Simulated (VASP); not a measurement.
Crystal: NiF2.

```
CELL_PARAMETERS angstrom
2.54358 -1.55926 0.00000
2.54358 1.55926 0.00000
-0.00250 0.00000 3.58698
ATOMIC_POSITIONS crystal
Ni 0.00000 0.00000 0.00000
F 0.68790 0.68790 0.28890
F 0.31210 0.31210 0.71110
```

The cell comes from a database or a generator and needn't be the stable form of this composition.

Base run:

```yaml
Program: VASP 6.6.1
Functional: PBE
Potentials_or_basis: VASP PAW PBE potentials, release 64 (Ni, F)
Cutoff: 520 eV
k_mesh: 7 × 7 × 5
Occupations: gaussian, width 0.05 eV
Spin: collinear spin, ferromagnetic start
Starting_moments: "[1.0, 0.0, 0.0] μB"
```

Its results: pressure 17.0 GPa; site moments Ni +1.65; F +0.16 μB; largest force 1.823 eV/Å.

**Question.** The run is repeated on the same cell with these changes: further incar settings from ALGO = Fast; EDIFF = 1e-06; NBANDS = 23 to ALGO = Fast; EDIFF = 1e-07; fixed moment from none to 3 μB. What comes out?

**Answer.** Pressure 33.8 GPa; site moments Ni +2.11; F +0.33 μB; largest force 1.167 eV/Å.

Caveats: a cell with one magnetic atom can't hold antiferromagnetic order, which such compounds often take; forces of over 1 eV/Å show positions far from the minimum, so gaps and moduli don't describe the material at rest; so large a pressure means that the cell lies far from this level's equilibrium, or that cutoff or potentials fall short (some runs); the moment is held away from its start (some runs); the pressure on the cell as given is tens of GPa (some runs); the total moment is fixed, so each spin has its own Fermi level (some runs).

Timing: of two timed runs behind this (PBE single point; inputs of 3 atoms), the shorter took 46 s of wall time and the longer 47 s, on one MPI rank of Intel Xeon Platinum 8488C (Sapphire Rapids). Launch command: `mpirun -np 1 vasp_std > vasp.out`. The hosts were shared with other jobs.
